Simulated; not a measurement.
# Two states of MnAs

```
Mn As
1.0
     5.22306    2.61153    2.61153
     2.61153    5.22306    2.61153
     2.61153    2.61153    5.22306
Mn As
2 2
Direct
  0.00000 0.00000 0.00000
  0.50000 0.50000 0.50000
  0.25000 0.25000 0.25000
  0.75000 0.75000 0.75000
```

Level: r2SCAN, with U_eff = 4.57 eV on Mn d (all-electron-ortho-atomic projectors); 500 eV; 6×6×6 Γ-centred mesh; gaussian occupations (width 0.0513 eV); the program, fixed geometry.

State A: Mn1 up, Mn2 up, As3 down, As4 down (collinear spin). State B: Mn1 up, Mn2 down (collinear spin).

Q: Compare the two self-consistent states.

A: State A is lower by 219.3 meV an atom at zero smearing; in free energy at this smearing B lies +218.7 meV an atom from A.

| state | free energy (meV/atom) | largest moment in a small sphere (μB) | net moment (μB/cell) | gap on mesh (eV) | pressure (GPa) | largest force (eV/Å) |
| --- | --- | --- | --- | --- | --- | --- |
| A | 0.0 | 4.33 | 8.07 | metal | 9.5 | 0.00 |
| B | 218.7 | 4.35 | 0.00 | metal | 11.7 | 0.00 |

Origin: a known structure type with other elements, at an estimated volume, so it need not be a known compound. Caveats: the k mesh is coarse if the cell is a metal; atoms or cell far from equilibrium.

Of two timed runs behind this (inputs of 4 atoms), the shorter took 68 s of wall time and the longer 81 s, on one thread (processor not recorded). The program was a development build.
